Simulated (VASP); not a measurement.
Set up this calculation in VASP 6.6.1, as the native input.

| Property | Result |
| --- | --- |
| Task | single point |
| Functional | r2SCAN |
| Dispersion | rVV10 |
| Potentials or basis | VASP PAW PBE potentials, release 64 (S, Mo_sv) |
| Cutoff | 520 eV |
| k mesh | 12 × 12 × 1 |
| Occupations | gaussian, width 0.01 eV |
| Spin | no spin polarisation |
| Dipole correction | no |
| Further INCAR settings | ALGO = Normal; EDIFF = 1e-07; NBANDS = 20 |

MoS2, a sheet with vacuum:

```
CELL_PARAMETERS angstrom
3.16000 0.00000 0.00000
-1.58000 2.73664 0.00000
0.00000 0.00000 18.12000
ATOMIC_POSITIONS crystal
S 0.33333 0.66667 0.41391
S 0.33333 0.66667 0.58609
Mo 0.66667 0.33333 0.50000
```

The cell was built by a generator and needn't be a form met in nature.

One way to write it, as run:

POSCAR

```
MoS2
1.0
    3.1600000000      0.0000000000      0.0000000000
   -1.5800000000      2.7366402760      0.0000000000
    0.0000000000      0.0000000000     18.1200000000
S Mo
2 1
Direct
    0.3333333333      0.6666666667      0.4139072848
    0.3333333333      0.6666666667      0.5860927152
    0.6666666667      0.3333333333      0.5000000000
```

INCAR.step1

```
PREC     = Accurate       # precision mode
ENCUT    = 520            # plane-wave cutoff, eV
ISMEAR   = 0              # smearing method
SIGMA    = 0.01           # smearing width, eV
LREAL    = False          # projectors in reciprocal space
LASPH    = True           # aspherical terms in the spheres
NELM     = 100            # most SCF steps
NBANDS   = 20             # bands
GGA      = PE             # functional
ALGO     = Normal         # electronic algorithm
EDIFF    = 1E-4           # SCF threshold, eV
LWAVE    = True           # write WAVECAR
LCHARG   = False          # write CHGCAR
```

INCAR.step2

```
PREC     = Accurate       # precision mode
ENCUT    = 520            # plane-wave cutoff, eV
EDIFF    = 1E-7           # SCF threshold, eV
ISMEAR   = 0              # smearing method
SIGMA    = 0.01           # smearing width, eV
LREAL    = False          # projectors in reciprocal space
LASPH    = True           # aspherical terms in the spheres
NELM     = 100            # most SCF steps
ALGO     = Normal         # electronic algorithm
ISIF     = 2              # what is computed and relaxed
LWAVE    = False          # write WAVECAR
LCHARG   = False          # write CHGCAR
METAGGA  = R2SCAN         # meta-GGA
LMIXTAU  = True         
LUSE_VDW = True         
IVDW_NL  = 2            
BPARAM   = 11.95        
CPARAM   = 0.0093       
NBANDS   = 20             # bands
ISTART   = 1
```

KPOINTS

```
Automatic mesh
0
Gamma
  12 12 1
```

Potentials or basis: VASP PAW PBE potentials, release 64 (S, Mo_sv).

Launch:

```sh
$ cat potpaw_PBE.64/S/POTCAR potpaw_PBE.64/Mo_sv/POTCAR > POTCAR
$ cp INCAR.step1 INCAR
$ mpirun -np 1 vasp_std > vasp.out
$ cp INCAR.step2 INCAR
$ mpirun -np 1 vasp_std > vasp.out
```

It gave:

```yaml
Largest_force: 0.007 eV/Å
Band_gap_on_the_k_mesh: 1.86 eV, direct
```

Caveat: the PAW data sets were made with another functional, which shifts forces and pressure a little.

Wall time 5.2 min on 1 thread of Intel(R) Xeon(R) Platinum 8488C (Sapphire Rapids), with other jobs on the host, peak memory 0.6 GiB.
